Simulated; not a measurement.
Crystal: MgSe.

```
Mg Se
1.0
     3.05410    0.00000    0.00000
     0.00000    3.11211    0.00000
     0.00000    0.00000    4.87711
Mg Se
1 1
Direct
  0.00000 0.00000 0.00000
  0.00000 0.50000 0.50000
```

The cell was built by a generator and needn't be a form met in nature.

Base run:

| Quantity | Value |
| --- | --- |
| Program | unnamed code |
| Functional | BLYP |
| Potentials or basis | built-in PAW |
| Cutoff | 420 eV (not typed: the program's choice for these potentials) |
| k mesh | 9 × 9 × 6 |
| Occupations | fermi-dirac, width 0.05 eV |
| Spin | no spin polarisation |

Its results: band gap on the k mesh none (metal or under the smearing width); pressure 2.7 GPa.

Q: The run is repeated on the same cell with these changes: functional from BLYP to r2SCAN; cutoff from 420 eV (not typed: the program's choice for these potentials) to 500 eV (not typed: the program's choice for these potentials). What comes out?

A: Band gap on the k mesh none (metal or under the smearing width); pressure -0.9 GPa.

Caveats: the PAW data sets come from PBE, with cores solved anew for the run's functional, which leaves a small shift of forces and pressure.

Wall times with 2 atoms in the input: BLYP band structure, 5 s; r2SCAN band structure, 12 s. They ran on 2 threads of Arm Neoverse V1. The times give a sense of scale, and aren't a controlled comparison. The hosts were shared, and the program was a development build.
